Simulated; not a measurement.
**Cd3Te: competing structures**

Level of theory: DFT PBE, scalar-relativistic, plane waves, PAW. Settings: cutoff 420 eV, Γ-centred meshes spaced at most about 0.3 Å⁻¹, and about 0.25 Å⁻¹ or finer for metals (2π included), Gaussian smearing. No spin polarisation.

Energies over the elements count from the elements' standard structures at the same level, with no fitted energy shifts.

These are static total energies at zero pressure. Only the structures computed here compete, so a lower one can exist. The k mesh leaves some 4 meV/atom of noise in the energy of each metallic cell. Spin–orbit coupling, which can matter for Te, is left out. The reference form of Te is held partly by dispersion forces, which this level lacks.

Invented guesses were relaxed alike, and ends that match in structure were merged. ΔE counts from the first row. Coordination counts Cd atoms around Te (those within 1.25 times the shortest such distance or 1.15 times the sum of covalent radii, 1.27 where that leaves under three; a plus sign parts nearer from farther groups; the shortest distance is added where it exceeds 1.18 times the sum of covalent radii). The ends were matched against large subsets of the Crystallography Open Database and the Materials Project, so a missing match doesn't prove that a structure is unreported.

| # | reached from | type and space group | atoms | Å³/atom | coordination | ΔE (meV/atom) | gap on mesh (eV) | in databases |
| --- | --- | --- | --- | --- | --- | --- | --- | --- |
| 1 | anti-AlF3 type (R-3c) | R-3c (No. 167) | 8 | 27.8 | Te 6 | 0 | 0.00 | no match |
| 2 | Sb3Au type (Im-3m) | Im-3m (No. 229) | 4 | 29.0 | Te 6 | 79 | 0.00 | no match |
| 3 | Fe3Cu type (Cmmm) | Cmmm (No. 65) | 4 | 26.1 | Te 4+4 | 94 | 0.00 | no match |
| 4 | YPd3 type (Pm-3m) | Cu3Au (L1_2), Pm-3m (No. 221) | 4 | 25.8 | Te 12 | 99 | 0.00 | no match |
| 5 | anti-BiF3 (D0_3) type (Fm-3m) | BiF3 (D0_3), Fm-3m (No. 225) | 4 | 26.9 | Te 8+6 | 100 | 0.00 | no match |
| 6 | Cr3Si type (Pm-3n) | A15, Pm-3n (No. 223) | 8 | 27.0 | Te 12 from 3.4 Å | 135 | 0.00 | no match |
| 7 | ReO3 type (Pm-3m) | anti-ReO3, Pm-3m (No. 221) | 4 | 60.5 | Te 6 | 434 | 0.00 | no match |

The lowest: Space group R-3c (No. 167), trigonal, a = 7.215 Å, c = 14.819 Å. Cd is surrounded by 2 Cd at 2.99 Å, 2 Te at 3.07 Å and 2 Cd at 3.23 Å; Te has 6 Cd at 3.07 Å. Its energy over the elements is −0.03 eV/atom. It lies below the elements, which doesn't yet make it stable against other compounds or structures. An observed structure of this formula, if there is one, may be missing.

```
Cd Te
1.0
     3.60747    2.08277    4.93975
    -3.60747    2.08277    4.93975
     0.00000   -4.16554    4.93975
Cd Te
6 2
Direct
  0.98896 0.51104 0.75000
  0.75000 0.98896 0.51104
  0.51104 0.75000 0.98896
  0.01104 0.48896 0.25000
  0.25000 0.01104 0.48896
  0.48896 0.25000 0.01104
  0.50000 0.50000 0.50000
  0.00000 0.00000 0.00000
```

The second: Space group Im-3m (No. 229), cubic, a = 6.148 Å. Around Cd lie 2 Te at 3.07 Å and 4 Cd at 3.07 Å; Te is surrounded by 6 Cd at 3.07 Å. Counting Cd atoms around Te, the first and the second both have Te 6. Cells relaxed within their symmetry can be saddle points. Some candidate types were left out of the draw beforehand, so a known form may be missing.
